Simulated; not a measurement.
## YAs in the rocksalt structure

**The experiment.** The Crystallography Open Database holds a cell as deposited of cubic YAs (space group Fm-3m), temperature not stated (1963): a = 5.786 Å, 24.21 Å³/atom.

Level of theory: DFT, PBEsol, scalar-relativistic, no spin polarisation; plane waves to 420 eV with PAW datasets, Γ-centred 10×10×10 mesh, 0.05 eV Gaussian smearing. The datasets are the program's generated set soft_2.

```cif
data_structure
_symmetry_space_group_name_H-M 'Fm-3m'
_symmetry_Int_Tables_number 225
_cell_length_a 5.7485
_cell_length_b 5.7485
_cell_length_c 5.7485
_cell_angle_alpha 90.000
_cell_angle_beta 90.000
_cell_angle_gamma 90.000
_cell_volume 189.96
loop_
_atom_site_label
_atom_site_type_symbol
_atom_site_symmetry_multiplicity
_atom_site_Wyckoff_symbol
_atom_site_fract_x
_atom_site_fract_y
_atom_site_fract_z
_atom_site_occupancy
Y1 Y 4 b 0.50000 0.00000 0.00000 1
As1 As 4 a 0.00000 0.00000 0.00000 1
```

The start was a prototype's sites filled with these elements; the Crystallography Open Database holds the compound in this structure.

The cell above was scaled in volume, its shape and atoms being fixed by the lattice's symmetry. Energies are counted from the cell above.

| V (Å³/atom) | ΔE (meV/atom) | P from the stress (GPa) |
| --- | --- | --- |
| 22.795 | 10.35 | 3.64 |
| 23.270 | 2.46 | 1.72 |
| 23.745 | 0.00 | -0.01 |
| 24.220 | 2.38 | -1.56 |
| 24.695 | 9.12 | -2.97 |

**Question.** Do the energies and the pressures agree? Compare −ΔE/ΔV between neighbouring points (1 meV/Å³ = 0.1602 GPa) with the mean of their pressures.

**Answer.** 
```
interval (Å³/atom)  −ΔE/ΔV (GPa)  mean P (GPa)
    22.80 to 23.27           2.7           2.7
    23.27 to 23.75           0.8           0.9
    23.75 to 24.22          -0.8          -0.8
    24.22 to 24.70          -2.3          -2.3
```
They differ by 0.03 GPa at most.

**Question.** What do the two routes give for V0, B0 and B0′?

**Answer.** A third-order Birch–Murnaghan fit of the energies: V0 = 23.74 Å³/atom, B0 = 82 GPa, B0′ = 4.5. A polynomial of P in ln V, with B = −dP/d ln V at P = 0: V0 = 23.74 Å³/atom, B0 = 82 GPa, B0′ = 4.2.

B0·V0 = 81.9 GPa × 23.74 Å³ = 12.13 eV/atom sets the scale: near the minimum ΔE ≈ ½ B0 V0 x², with x = V/V0 − 1, and a pressure of 0.8 GPa squeezes the volume by about 1 %. At the ends of the curve: x = −4.0 % predicts 9.6 meV/atom and the run gives 10.4; x = +4.0 % predicts 9.8 meV/atom and the run gives 9.1. The curve is steeper than the parabola on the compressed side and flatter on the expanded side: the bulk modulus rises with pressure.

**Against experiment.** PBEsol gives 5.749 Å and 23.75 Å³/atom, −1.9 % in volume (−0.6 % in length) from the database's cell. PBEsol was built to cure PBE's overestimate of volumes, and the static lattice lacks thermal expansion. The run is a metal.

The energy and stress routes give the same equilibrium volume and bulk modulus, so the curve is internally consistent; that agreement doesn't test the functional or the datasets. The measured cell lies almost at the 24.220 Å³/atom point, only 2.38 meV/atom above the minimum. The volume mismatch therefore reflects a very small energy difference on a shallow part of the curve.

In the ionic limit, yttrium gives up its three valence electrons to fill the arsenic 4p shell, and mixing of As 4p with Y 4d states adds covalency. The resistance to compression comes largely from Pauli repulsion between the filled shells. This rises faster on shortening the bonds than the attraction does, which explains the steeper compressed side and the stiffening under pressure.

The metallic result fits the known semimetallic character of YAs, where a small overlap between As 4p-derived valence and Y 4d-derived conduction bands leaves few carriers. The label "metal" alone, however, establishes neither the size of that overlap nor the compensation of electrons and holes.

Timing: 5 of the runs behind this (PBEsol single point; inputs of 2 atoms) needed 1.1 to 2.8 s of wall time each (median 1.1 s), on 4 threads (processor not recorded). The program was a development build.
